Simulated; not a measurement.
Level of theory: DFT PBE, scalar-relativistic, plane waves, PAW, and for the lanthanide a 4f-in-core norm-conserving potential. All cells share a 690 eV cutoff and Γ-centred k meshes spaced about 0.3 Å⁻¹ or finer (0.25 for metals, 2π included). No spin polarisation.

Temperature and zero-point effects are left out.

Compare these two cells of SmZn3I2, each relaxed at this level.

A.

```yaml
crystal:
  lattice:
    - [4.35540, 0.00000, 0.00000]
    - [-2.17770, 3.77189, 0.00000]
    - [0.00000, 0.00000, 11.57027]
  atoms:
    - { symbol: Sm, position: [0.00000, 0.00000, 0.00000] }
    - { symbol: Zn, position: [0.00000, 0.00000, 0.50000] }
    - { symbol: Zn, position: [0.66667, 0.33333, 0.50156] }
    - { symbol: Zn, position: [0.33333, 0.66667, 0.49844] }
    - { symbol: I, position: [0.66667, 0.33333, 0.83308] }
    - { symbol: I, position: [0.33333, 0.66667, 0.16692] }
```

B.

```yaml
crystal:
  lattice:
    - [2.90751, 1.67865, 5.30785]
    - [-2.90751, 1.67865, 5.30785]
    - [0.00000, -3.35731, 5.30785]
  atoms:
    - { symbol: Sm, position: [0.00000, 0.00000, 0.00000] }
    - { symbol: Zn, position: [0.00000, 0.50000, 0.00000] }
    - { symbol: Zn, position: [0.50000, 0.00000, 0.00000] }
    - { symbol: Zn, position: [0.00000, 0.00000, 0.50000] }
    - { symbol: I, position: [0.62977, 0.62977, 0.62977] }
    - { symbol: I, position: [0.37023, 0.37023, 0.37023] }
```

**Question.** Which would you expect to be lower, and how large is the difference?

**Answer.** A is lower, by 200 meV/atom. A has space group P-3m1 (No. 164), 31.7 Å³/atom and no gap on its mesh; B has space group R-3m (No. 166), 25.9 Å³/atom and no gap. Counting I atoms around Sm and Zn (those within 1.25 times the shortest such distance or 1.15 times the sum of covalent radii, 1.27 where that leaves under three; a plus sign parts nearer from farther groups; the shortest distance is added where it exceeds 1.18 times the sum of covalent radii; a slash parts the counts of unlike sites), A has Sm 6, Zn 1+3 from 3.8 Å/6 from 4.6 Å and B has Sm 6, Zn 6 from 3.6 Å. The lower one is the more open, so pressure narrows the difference. In A, Sm is surrounded by 6 I at 3.17 Å and 6 Sm at 4.36 Å; Zn on a site of symmetry -3m is surrounded by 6 Zn at 2.51 Å; I is surrounded by 3 Sm at 3.17 Å; 1 more site not described. In B, around Sm lie 6 Zn at 3.14 Å and 6 I at 3.41 Å; around Zn lie 4 Zn at 2.91 Å, 2 Sm at 3.14 Å and 6 I at 3.57–3.65 Å; around I lie 3 Sm at 3.41 Å, 3 I at 3.56 Å, 9 Zn at 3.57–3.65 Å and 1 I at 4.13 Å. Both come from trial cells of a structure search.

Weakly bound directions are ill-defined at this level, which has no dispersion term (P-3m1), and this can change margins and order among such cells. Spin–orbit coupling, which can matter for I, is left out. In P-3m1, R-3m an odd number of valence electrons (the lanthanide is held trivalent, its 4f shell in the core) allows no gap without spin; another valence of the lanthanide, a larger cell or a magnetic state could open one. With atoms moved at random, A came back, yet its phonons dip to 23i cm⁻¹, so its stability is open. Other cells relaxed within their symmetry can be saddle points.

The lanthanide is trivalent by construction, without f bands, f moments or other valences.

Wall-clock times, where recorded: PBE cell relaxation (2 runs, 6 atoms), 1.7 to 6 min each on one thread; PBE phonon run, 33 min on 3 threads. They ran on Intel Xeon 6975P-C (Granite Rapids). Launch command of the longest: `dft run input.yaml --threads 3 --pin off --max-ram 8448MiB --backend cpu --events-out ev --progress --plain --runs-dir out`. This isn't a like-for-like benchmark. The hosts were shared, so the times are rough. The program was a development build.
